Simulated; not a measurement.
What strain does to Zn2SeS (ordering on zincblende)

Zn2SeS as one 4-atom ordering (R3m) on the zincblende lattice, relaxed with r2SCAN. The symmetry is R3m (No. 160, trigonal); conventional cell a = 3.908 Å, c = 19.162 Å, 21.12 Å³ an atom. S has 4 Zn at 2.33–2.37 Å; Se has 4 Zn at 2.42–2.45 Å; Zn has 3 S at 2.37 Å and 1 Se at 2.45 Å; Zn has 1 S at 2.33 Å and 3 Se at 2.42 Å.

The axes x, y and z are those of this cell:
```yaml
crystal:
  lattice:
    - [1.95392, 1.12810, 6.38727]
    - [-1.95392, 1.12810, 6.38727]
    - [0.00000, -2.25619, 6.38727]
  atoms:
    - { symbol: S, position: [0.99961, 0.99961, 0.99961] }
    - { symbol: Se, position: [0.50056, 0.50056, 0.50056] }
    - { symbol: Zn, position: [0.62861, 0.62861, 0.62861] }
    - { symbol: Zn, position: [0.12123, 0.12123, 0.12123] }
```

Unstrained: The PBE gap is direct at Γ: 1.485 eV. r2SCAN gives a direct gap of 2.035 eV at Γ. Meshes: PBE 8×8×8, r2SCAN 8×8×8. Strains are changes of length per length. After each strain the atoms were relaxed again with r2SCAN within the symmetry that the strain leaves, so tilts or polar shifts that break it weren't tested; points keep the names that they have in the unstrained zone. (Calculated; spin-unpolarised; the phase may be known or hypothetical.)

Changes of the least gap in eV (an overlap counts as a negative gap):
```
                  strain  volume change (%)  space group     PBE  r2SCAN  energy rise, r2SCAN (meV/atom)
uniaxial +2.12 % along x               +2.1           Cm  -0.113  -0.120                             3.5
```

Uniaxial +2.12 % along x, other directions held. r2SCAN: the gap goes from 2.035 to 1.915 eV (-0.120 eV); with r2SCAN the top three valence levels at Γ, grouped 2+1 from the top over 203 meV, become 1+1+1 over 190 meV. Stress change with r2SCAN, compression positive: xx -2.48, yy -0.97, zz -0.81, yz +0.25 GPa.

Spin-orbit coupling is left out.

The splittings at Γ are without spin-orbit coupling, which regroups them where it is of like size or larger.

Wall times with 4 atoms in the input: PBE band structure, 6.2 s on 2 threads; PBE single point, 12 s on 4 threads; r2SCAN single point (2 runs), 10 to 28 s each on 2 to 4 threads; PBE relaxation, 25 s on 2 threads; r2SCAN relaxation, 32 s on 2 threads. They ran on Intel Xeon 6975P-C (Granite Rapids), where recorded. Launch command of the longest: `dft run input.yaml --threads 2 --pin off --max-ram 2211MiB --backend cpu --events-out ev --progress --plain --runs-dir out`. The times give a sense of scale, and aren't a controlled comparison. Some hosts were shared, and the program was a development build.
